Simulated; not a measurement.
A run of the program:

File input.yaml:

```yaml
crystal:
  lattice:
    - [-1.61131955, 1.61131955, 2.25162652]
    - [1.61131955, -1.61131955, 2.25162652]
    - [1.61131955, 1.61131955, -2.25162652]
  atoms:
    - { symbol: B, position: [0.5, 0.5, 0.0] }
    - { symbol: Pt, position: [0.0, 0.0, 0.0] }
kpoints:
  mp_grid: { grid: [7, 7, 7] }
scf:
  occupations: { method: fermi_dirac, width: 0.03 }
hamiltonian:
  xc: pbe
  pseudopotentials: { kind: all_electron, lapw: { basis_error: 0.002 } }
output:
  forces: true
  stress: true
  eigenvalues: true
```

Potentials or basis: all-electron LAPW, scalar-relativistic.

Launch:

```console
$ dft run input.yaml --threads 1 --pin off --max-ram 3072MiB --backend cpu --events-out ev --progress --plain --runs-dir out
```

Hardware: 1 thread of Intel(R) Xeon(R) Processor @ 2.50GHz (Skylake/Cascade Lake), on a shared host.

**Question.** How long does it take, and how much memory?

**Answer.** Run time: 15 s on 1 thread of Intel(R) Xeon(R) Processor @ 2.50GHz (Skylake/Cascade Lake) (shared host), peak memory 0.29 GiB. Counts: scf iterations 7, plane waves 241, k points 40, bands 29.
